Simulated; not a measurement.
Al3N: before and after

These are results of an electronic-structure code, DFT PBE, scalar-relativistic, plane waves, PAW, not measurements. Settings: cutoff 420 eV, Γ-centred meshes no coarser than 0.19 Å⁻¹ for metals and 0.3 Å⁻¹ for insulators (2π included), Gaussian smearing.

The start was the A15 type (Pm-3n, No. 223), relaxed within its symmetry. A cell of 8 atoms (1 times the primitive one) was then disturbed at random, relaxed without symmetry and relaxed once more on a fine mesh. The k mesh leaves about 4 meV/atom of noise in metals.

Before:

Space group Pm-3n (No. 223). a = 4.799 Å, b = 4.799 Å, c = 4.799 Å, α = 90.00°, β = 90.00°, γ = 90.00°
```tsv
atom	site	symmetry	x	y	z
Al	6c	-4m.2	0.0000	0.5000	0.2500
N	2a	m-3.	0.0000	0.0000	0.0000
```

After:

```cif
data_structure
_symmetry_space_group_name_H-M 'P1'
_symmetry_Int_Tables_number 1
_cell_length_a 4.8620
_cell_length_b 5.3407
_cell_length_c 5.3559
_cell_angle_alpha 60.902
_cell_angle_beta 81.798
_cell_angle_gamma 83.747
_cell_volume 120.15
loop_
_atom_site_label
_atom_site_type_symbol
_atom_site_symmetry_multiplicity
_atom_site_Wyckoff_symbol
_atom_site_fract_x
_atom_site_fract_y
_atom_site_fract_z
_atom_site_occupancy
Al1 Al 1 a 0.22618 0.73893 0.92328 1
Al2 Al 1 a 0.75515 0.43756 0.00445 1
Al3 Al 1 a 0.58047 0.85217 0.22706 1
Al4 Al 1 a 0.33440 0.29815 0.78387 1
Al5 Al 1 a 0.05902 0.77511 0.43538 1
Al6 Al 1 a 0.86156 0.22324 0.56641 1
N1 N 1 a 0.90795 0.60564 0.22723 1
N2 N 1 a 0.77528 0.06919 0.33232 1
```

Task: Is this a distortion of the same structure or a reconstruction, and what lowers the energy?

Result: A reconstruction, from Pm-3n (No. 223) to P1 (No. 1). Each Al has on average 8.3 Al contacts in place of 10, longer on average (2.83 → 2.86 Å); Al–N bonds form, at 1.89 Å.

Task: What does it gain?

Result: 1085 meV/atom, with the volume going from 13.82 to 15.02 Å³/atom. Against the elements the energy goes from 0.80 to -0.28 eV/atom.

Cost: 4 runs of about 9.6 core-minutes in all, on Intel Xeon 6975P-C (Granite Rapids) (shared hosts).